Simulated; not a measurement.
Input and output of a zone-centre phonon calculation by perturbation theory on a 6-atom cell of ZrTiO₄ built on tetragonal HfO2 (relaxed group P-4m2) (PBEsol). Cell and atoms come from a relaxation with PBEsol.

input.yaml:
```yaml
crystal:
  lattice:
    - [3.4789691715, 0.0, 0.0]
    - [0.0, 3.4789691715, 0.0]
    - [0.0, 0.0, 5.1517180347]
  atoms:
    - { symbol: Ti, position: [0.5, 0.5, 0.5] }
    - { symbol: Zr, position: [0.0, 0.0, 0.0] }
    - { symbol: O, position: [0.5, 0.0, 0.6720690274] }
    - { symbol: O, position: [0.0, 0.5, 0.8039608476] }
    - { symbol: O, position: [0.0, 0.5, 0.3279309726] }
    - { symbol: O, position: [0.5, 0.0, 0.1960391524] }
kpoints:
  mp_grid: { grid: [6, 6, 4] }
hamiltonian:
  xc: pbesol
scf:
  occupations: { method: fixed }
phonons:
  method: dfpt
  dielectric: true
  qpoints: [[0, 0, 0]]
  rigid_motions: translations
```

Command: `dft run input.yaml --threads 4 --pin off --max-ram 6451MiB --backend cpu --events-out ev --progress --plain --runs-dir out`.

**Question.** It ran on 4 threads of Arm Neoverse V2, on a shared host, load about 0.9 per core. About how long did it take, and how much host memory at the peak?

**Answer.** About 69 s, with a peak of 0.95 GiB.

The output, standing remarks left out:
```
Functional definition: PBEsol
Crystal: 6 atoms, lattice volume = 62.352 Å³
Basis set: ecut = 420 eV, 1221 PW (Γ)
Bands: 30, of which v1, the nominal top of the filled ones, is band 24 counted from 1 (23 counted from 0)
Symmetry: 8 space group operations
k-points: 76 of 144 (irreducible under 1 space group operation, time reversal used)
SCF iter   1: HF=-8854.921766 eV  Δρ=1.97e-2  dr2=2.04e-1
SCF iter   2: HF=-8854.888551 eV  Δρ=9.49e-3  dr2=5.32e-2
SCF iter   3: HF=-8854.879671 eV  Δρ=2.75e-3  dr2=3.19e-3
SCF iter   4: HF=-8854.879348 eV  Δρ=1.12e-3  dr2=6.07e-4
SCF iter   5: HF=-8854.879332 eV  Δρ=4.01e-4  dr2=9.61e-5
SCF iter   6: HF=-8854.879337 eV  Δρ=1.23e-4  dr2=1.10e-5
SCF iter   7: HF=-8854.879341 eV  Δρ=3.94e-5  dr2=1.10e-6
SCF iter   8: HF=-8854.879343 eV  Δρ=2.07e-5  dr2=3.54e-7
SCF iter   9: HF=-8854.879343 eV  Δρ=5.60e-6  dr2=2.35e-8
SCF iter  10: HF=-8854.879343 eV  Δρ=3.40e-7  dr2=9.52e-11
SCF 1 converged in 10 iterations: F = -8854.879343 eV  dr2 = 9.52e-11
SCF 1 converged in 5 iterations: F = -8854.869323 eV  dr2 = 5.09e-8
Free energy (F): -8854.879343 eV
Fermi energy:    10.712237 eV
--- Per-component energies (eV) ---
  E_band       = -230.689828
  E_kinetic    = 1309.913981
  E_local      = -2549.682267
  E_nonlocal   = 274.851149
  E_hartree    = 907.029811
  E_xc         = -552.600283
  E_vxc        = -691.178578
  E_paw        = -4527.926857
  E_vpaw       = -388.663651
  E_ewald      = -3716.921136
  E_core_change = 0.446256
--- Phonons (Γ-DFPT): 10 representative perturbations + reference, on 76 of 144 k-points ---
  Γ frequencies (cm⁻¹): -147.27 -147.27 0.00 0.00 0.00 123.28 123.28 299.24 347.92 373.03 399.63 399.63 417.78 417.78 611.37 627.07 670.39 670.39
  ε∞ (high-frequency dielectric tensor):
        7.456246     0.000000     0.000000
        0.000000     7.456246     0.000000
        0.000000     0.000000     5.828130
  Born effective charges Z* (e; rows j = field, columns β = displacement):
    site 0:
         6.78862    0.00000    0.00000
         0.00000    6.78862    0.00000
         0.00000    0.00000    3.87209
    site 1:
         5.64525    0.00000    0.00000
         0.00000    5.64525    0.00000
         0.00000    0.00000    5.24039
    site 2:
        -1.78443    0.00000    0.00000
         0.00000   -4.57872    0.00000
         0.00000    0.00000   -2.09038
    site 3:
        -2.08501    0.00000    0.00000
         0.00000   -3.98571    0.00000
         0.00000    0.00000   -2.46586
    site 4:
        -4.57872    0.00000    0.00000
         0.00000   -1.78443    0.00000
         0.00000    0.00000   -2.09038
    site 5:
        -3.98571    0.00000    0.00000
         0.00000   -2.08501    0.00000
         0.00000    0.00000   -2.46586
  ε∞ is read to err by 2.3e-2, Z* by 4.0e-2 e
  optical modes at Γ without the LO–TO term, one row a degenerate level:
      ω (cm⁻¹)  modes    IR ((D/Å)²/amu)
       -147.27      2            57.5417
        123.28      2             0.2695
        299.24      1             2.8723
        347.92      1             0.0000
        373.03      1            41.3630
        399.63      2           101.9181
        417.78      2            20.4491
        611.37      1             0.0748
        627.07      1             0.0000
        670.39      2             8.3645
  optical modes at Γ + LO–TO along q̂ = [1.0000, 0.0000, 0.0000]:
      ω (cm⁻¹)  modes    IR ((D/Å)²/amu)
       -147.27      1            28.7709
        119.74      1             0.2294
        123.28      1             0.1347
        150.51      1             2.3480
        299.24      1             2.8723
        347.92      1             0.0000
        373.03      1            41.3630
        399.63      1            50.9591
        414.76      1             0.0244
        417.78      1            10.2245
        611.37      1             0.0748
        627.07      1             0.0000
        638.18      1            13.4559
        670.39      1             4.1822
        770.31      1            78.2138
  optical modes at Γ + LO–TO along q̂ = [0.0000, 1.0000, 0.0000]: as above
  optical modes at Γ + LO–TO along q̂ = [0.0000, 0.0000, 1.0000]:
      ω (cm⁻¹)  modes    IR ((D/Å)²/amu)
       -147.27      2            57.5417
        123.28      2             0.2695
        303.77      1             0.0717
        347.92      1             0.0000
        399.63      2           101.9181
        417.78      2            20.4491
        608.17      1             5.0777
        627.07      1             0.0000
        632.77      1            39.1607
        670.39      2             8.3645
```

One optical level at Γ is imaginary (147i cm⁻¹, printed negative), so this structure is unstable at this level. The clamped-ion dielectric constant comes out as 7.46 along x and y, 5.83 along z. Born charges, averaged over directions: Ti +5.82, Zr +5.51, O -2.85 to -2.82 e.

All values are calculated for a non-magnetic cell, which may be hypothetical.
